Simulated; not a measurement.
Input

```yaml
crystal:
  lattice:
    - [0.0, 2.5477454898, 2.5477454898]
    - [2.5477454898, 0.0, 2.5477454898]
    - [2.5477454898, 2.5477454898, 0.0]
  atoms:
    - { symbol: "Y", position: [0.0, 0.0, 0.0] }
hamiltonian:
  xc: lda
  pseudopotentials:
    kind: paw
    paw:
      "Y": "pseudopotentials/Y.paw"
basis:
  ecutwfc: 420
  fft_grid_basis: typed
kpoints:
  mp_grid: { grid: [13, 13, 13], shift: [0, 0, 0] }
magnetization:
  spin_polarized: false
scf:
  occupations: { method: fermi_dirac, width: 0.1 }
  lower_state_search: "off"
output:
  stress: true
```

and its output:

```
Warning: the record states the generating functional pbe (its physics header spells it `PBE`), which answers neither for hamiltonian.xc's functional nor for the lda family's — results may be inconsistent (PPs are generated against a specific XC)
Engine: dft, x86_64-unknown-linux-gnu
Pseudopotentials: kind: paw
Pseudopotential: Y, paw, valence charge 11, recommended cutoff 420 eV (normal) 
Functional definition: SPW92
  exchange = slater_x
  correlation = pw_c
Crystal: 1 atoms, lattice volume = 33.075 Å³
Basis set: ecut = 420 eV, 645 PW (Γ)
Bands: 10, of which v1, the nominal top of the filled ones, is band 6 counted from 1 (5 counted from 0)
Symmetry: 48 space group operations
Space group: Fm-3m (ITA 225), of the structure as read, at distance tolerance 3.2e-5 Å
k-points: 84 of 2197
Non-local potential: Y, projectors of the file, l = 0: 3, l = 1: 2, l = 2: 2, l = 3: 1
PAW form: soft (Blöchl's): semilocal exchange-correlation on the pseudo side does not see the compensation charge
PAW frozen core: Y, regenerated for the run's functional, and the local potential with it (the file was generated under x = pbe(κ = 0.804, μ = 0.2195149727645171), c = pbe(β = 0.06672455060314922))
PAW one-centre angular grid: Y, 590 points (default); XC on 64 Gauss nodes
Initial density: superposition of atomic densities (neutral atoms: chi_scale 0, normalization atom), corrected by the library's trained network
Initial wavefunctions: pseudopotential atomic-orbital guess
Functional: x = slater, c = lda
SCF iter   1: F=—  HF=-3745.522502 eV  |F-HF|=—  |Δ(HF+E_count)|=         —  Δρ=5.11e-3  dr2=5.28e-3  ethr=1.77e-3  ⟨swp⟩=5.0  Hψ=4754  notcnv=0
SCF iter   2: F=—  HF=-3745.521692 eV  |F-HF|=—  |Δ(HF+E_count)|=   8.09e-4  Δρ=2.93e-3  dr2=2.30e-3  ethr=4.80e-5  ⟨swp⟩=1.0  Hψ=1516  notcnv=0
SCF iter   3: F=—  HF=-3745.521237 eV  |F-HF|=—  |Δ(HF+E_count)|=   4.55e-4  Δρ=5.03e-4  dr2=6.16e-5  ethr=2.09e-5  ⟨swp⟩=2.5  Hψ=1320  notcnv=0
SCF iter   4: F=—  HF=-3745.521216 eV  |F-HF|=—  |Δ(HF+E_count)|=   2.10e-5  Δρ=1.43e-4  dr2=8.03e-6  ethr=5.60e-7  ⟨swp⟩=2.0  Hψ=1308  notcnv=0
SCF iter   5: F=—  HF=-3745.521212 eV  |F-HF|=—  |Δ(HF+E_count)|=   3.46e-6  Δρ=4.07e-5  dr2=5.84e-7  ethr=7.30e-8  ⟨swp⟩=2.5  Hψ=1333  notcnv=0
SCF iter   6: F=-3745.521212 eV  HF=-3745.521212 eV  |F-HF|=8.07e-9  |Δ(HF+E_count)|=   2.70e-7  Δρ=5.39e-6  dr2=9.72e-9  ethr=9.09e-10  ⟨swp⟩=4.2  Hψ=2550  notcnv=0
SCF 1 converged in 6 iterations: F = -3745.521212 eV  dr2 = 9.72e-9
SCF converged after 6 iterations
Free energy (F): -3745.521212 eV
Harris-Foulkes:  -3745.521212 eV  (|F-HF|=8.07e-9)
Internal energy: -3745.466631 eV  (E = F + TS)
E sigma→0 (E₀):  -3745.493922 eV
Entropy (-TS):   -0.054581 eV (-54.581 meV/atom)
Fermi energy:    9.060295 eV
--- Per-component energies (eV) ---
  E_band       = -124.639521
  E_kinetic    = 304.470826
  E_local      = -621.518341  (includes V_loc(G=0)·N_el)
  E_nonlocal   = 54.244031
  E_hartree    = 196.137221
  E_xc         = -170.872936
  E_vxc        = -197.449928  (∫ρ·V_xc dr)
  E_paw        = -2724.380939  (= ΣΔE_a)
  E_vpaw       = -56.658054  (= ΣTr[D̂ρ^β])
  E_aug_tail   = 0.000002  (compensation charges beyond the density's cutoff)
  E_ewald      = -783.876081
  E_core_change = 0.329586  (= ΣΔE_core)
  E_smearing   = -0.054581  (= −TS)
  E_closure    = 0.000000  (closes the sum)
  Σ components = -3745.521212   (vs F -3745.521212, Δ=0.00e0)
--- Stress (GPa, compression-positive) ---
       -4.200235       0.000000       0.000000
       -0.000000      -4.200235      -0.000000
        0.000000      -0.000000      -4.200235
  P = ⅓ Tr σ = -4.2002 GPa (-42.002 kbar)
```

The run behind this took 0.69 s of wall time on 2 threads (processor not recorded). The program was a development build.
